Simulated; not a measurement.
**KCl with a K vacancy: Gradients around a point defect**

Defect: a K vacancy, cell charge -1, 31 atoms; a supercell of KCl (CsCl type, Pm-3m) built from a computed structure from the Materials Project (it need not be an observed phase), with the ions relaxed around the defect (PBE).

```cif
data_K15Cl16
_symmetry_space_group_name_H-M 'Fm-3m'
_symmetry_Int_Tables_number 225
_cell_length_a 15.3568
_cell_length_b 15.3568
_cell_length_c 15.3568
_cell_angle_alpha 90.000
_cell_angle_beta 90.000
_cell_angle_gamma 90.000
loop_
_atom_site_label
_atom_site_type_symbol
_atom_site_symmetry_multiplicity
_atom_site_Wyckoff_symbol
_atom_site_fract_x
_atom_site_fract_y
_atom_site_fract_z
K1 K 24 d 0.0000 0.2500 0.2500
K4 K 8 c 0.2500 0.2500 0.2500
K7 K 24 e 0.2339 0.5000 0.5000
K11 K 4 b 0.5000 0.5000 0.5000
Cl16 Cl 32 f 0.1292 0.1292 0.1292
Cl20 Cl 32 f 0.3753 0.3753 0.3753
```

One atom of each set is listed; the run and its k-mesh use a cell of 31 atoms with edges of 10.86, 10.86, 10.86 Å.

The vacancy sits at fractional position (0.0000, 0.0000, 0.0000).

The numbers come from a DFT calculation (r2SCAN, plane waves and PAW, scalar-relativistic, 500 eV cutoff, Γ-centred 2×2×2 k-points, Fermi–Dirac smearing 0.01 eV, cell charge -1).

C_Q = eQV_zz/h, which is 24.18 MHz for Q = 1 b and V_zz = 10²¹ V/m²; η = (V_xx − V_yy)/V_zz.

Moments used: Q(35Cl) = -81.12 mb; Q(39K) = 60.30 mb.

Problem. List the sites by distance from the defect with their parameters.

Solution. The run is not spin-polarised.

```
site  atoms alike  distance (Å)  V_zz (10²¹ V/m²)     η  C_Q (MHz)
Cl16            8          3.44             -1.13  0.00       2.21
  K7            6          3.59             -0.21  0.00     -0.304
  K1            6          5.43             -0.20  0.70     -0.296
Cl20            8          6.37             -0.50  0.00      0.979
  K4            2          6.65              0.00     –          0
 K11            1          7.68              0.00     –          0
```

In the pure host every site is cubic and has no gradient, so all of these come from the defect and its images.

The defect repeats with the cell of 31 atoms, so it feels its images. K1, Cl20, K4 and K11 lie about as near to a second image as to the first, so V_zz and η there (zeros too) aren't those beside a lone defect. A uniform background compensates the cell's charge.

The run took 1.7 min of wall time (1.7 min of CPU time) and 2.5 GiB at its peak, on 1 thread of Arm Neoverse V1 (aarch64; 8 cores open to the job, memory cap 3.0 GiB, no GPU), a shared host with a load of 0.8 a core.
